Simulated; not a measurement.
The calculation used an electronic-structure code, DFT PBE, scalar-relativistic, plane waves, PAW. All cells share a 420 eV cutoff and Γ-centred k meshes spaced at most about 0.3 Å⁻¹ (about 0.25 or finer for metals, 2π included). No spin polarisation.

These are static total energies at zero pressure.

Task: Order these relaxed structures of Ta₂Nb₃B by energy, lowest first, with the energy over the lowest of them.
1. Space group P4mm (No. 99), tetragonal, a = 3.243 Å, c = 9.184 Å. Around Ta on its first site lie 1 Nb at 2.50 Å, 4 B at 2.58 Å, 4 Nb at 2.83 Å, 4 Ta at 3.24 Å and 1 Nb at 3.33 Å; around Ta on its second site lie 8 Nb at 2.84 Å, 1 B at 2.98 Å, 4 Ta at 3.24 Å and 1 Nb at 3.36 Å; Nb on its first site is surrounded by 4 Nb at 2.84 Å, 4 Ta at 2.84 Å, 5 Nb at 3.24–3.35 Å and 1 Ta at 3.33 Å; B is surrounded by 4 Ta at 2.58 Å, 4 Nb at 2.64 Å, 1 Nb at 2.84 Å, 1 Ta at 2.98 Å and 4 B at 3.24 Å; 2 more sites not described.
2. Space group R-3m (No. 166), trigonal, a = 3.191 Å, c = 34.427 Å. Around Ta lie 3 Nb at 2.80 Å, 3 Nb at 2.99 Å, 6 Ta at 3.19 Å and 1 B at 3.63 Å; Nb on a site of symmetry -3m is surrounded by 6 Ta at 2.80 Å and 6 Nb at 3.19 Å; Nb on a site of symmetry 3m is surrounded by 3 B at 2.24 Å, 3 Ta at 2.99 Å and 9 Nb at 3.15–3.19 Å; around B lie 6 Nb at 2.24 Å, 6 B at 3.19 Å and 2 Ta at 3.63 Å.
3. Space group P4/mmm (No. 123), tetragonal, a = 3.247 Å, c = 9.163 Å. Ta is surrounded by 8 Nb at 2.84–2.85 Å, 1 B at 2.90 Å and 5 Ta at 3.25–3.36 Å; Nb on a site of symmetry 4mm has 1 Nb at 2.45 Å, 4 B at 2.60 Å, 4 Ta at 2.84 Å and 5 Nb at 3.25–3.35 Å; around Nb on a site of symmetry 4/mmm lie 8 Ta at 2.85 Å and 6 Nb at 3.25–3.35 Å; B is surrounded by 8 Nb at 2.60 Å, 2 Ta at 2.90 Å and 4 B at 3.25 Å.

Result: 3 (0 meV/atom), 1 (14 meV/atom), 2 (39 meV/atom). Counting Nb or Ta atoms around B (for each partner element, those within 1.25 times its shortest distance or 1.15 times the sum of covalent radii, where it is the nearest in units of that sum or under 1.3): cell 3 has B 10; cell 1 has B 10; cell 2 has B 6. All come from invented guesses. The lowest form computed isn't among them: it has space group I4/mmm (No. 139), 16.7 Å³/atom and lies 67 meV/atom below the best shown.

The k mesh leaves some 4 meV/atom of noise in the energy of each metallic cell. These runs have no spin–orbit coupling, which can matter for Ta. Cells relaxed within their symmetry can be saddle points. Some types were kept out of the candidates beforehand, so the set may lack a known form.
